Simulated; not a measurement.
Theory: DFT PBE, scalar-relativistic, plane waves, PAW. All cells share a 420 eV cutoff and Γ-centred k meshes spaced about 0.3 Å⁻¹ or finer (0.25 for metals, 2π included). No spin polarisation.

All energies are static (0 K, no zero-point motion).

Two relaxed structures of SnBi4Te:

A. Space group P4/nmm (No. 129), tetragonal, a = 4.579 Å, c = 19.940 Å. Sn has 1 Te at 3.02 Å, 4 Te at 3.24 Å and 1 Bi at 3.38 Å; Bi on its first site is surrounded by 5 Bi at 3.11–3.29 Å and 1 Bi at 3.55 Å; around Bi on its second site lie 5 Bi at 3.13–3.29 Å and 1 Bi at 3.55 Å; Bi on its third site has 5 Bi at 3.13–3.28 Å and 1 Te at 3.76 Å; around Te lie 1 Sn at 3.02 Å, 4 Sn at 3.24 Å and 1 Bi at 3.76 Å; 1 more site not described.

B. Space group P4/mmm (No. 123), tetragonal, a = 4.610 Å, c = 9.678 Å. Around Sn lie 2 Bi at 3.16 Å and 4 Te at 3.26 Å; Bi on its first site is surrounded by 1 Te at 3.20 Å and 5 Bi at 3.26–3.28 Å; Bi on its second site is surrounded by 1 Sn at 3.16 Å and 5 Bi at 3.26–3.35 Å; Te has 2 Bi at 3.20 Å and 4 Sn at 3.26 Å.

Question: Which would you expect to be lower, and how large is the difference?

Answer: A is lower, by 13 meV/atom. A has space group P4/nmm (No. 129), 34.8 Å³/atom and no gap on its mesh; B has space group P4/mmm (No. 123), 34.3 Å³/atom and no gap. Counting Bi or Sn atoms around Te (for each partner element, those within 1.25 times its shortest distance or 1.15 times the sum of covalent radii, where it is the nearest in units of that sum or under 1.3), A has Te 5 and B has Te 6. Both come from trial cells of a structure search, whose lowest cell (P3m1, 36.0 Å³/atom) lies 31 meV/atom below the lower of the two.

For metals, differences of a few meV/atom aren't resolved. These runs have no spin–orbit coupling, which can matter for Bi and Te. The zero gap of P4/nmm may come from the functional, which often closes small gaps, or the cell may be a true semimetal. Cells relaxed within their symmetry can be saddle points. Some candidate types were left out of the draw beforehand, so a known form may be missing.

Run times: 3 of the runs behind this (PBE cell relaxation; inputs of 6 to 12 atoms) needed 3.7 to 9.7 min of wall time each, on 1 to 4 threads of Intel Xeon Platinum 8259CL (Skylake/Cascade Lake). Launch command of the longest: `dft run input.yaml --threads 1 --pin off --max-ram 2560MiB --backend cpu --events-out ev --progress --plain --runs-dir out`. The hosts were shared, and the program was a development build.
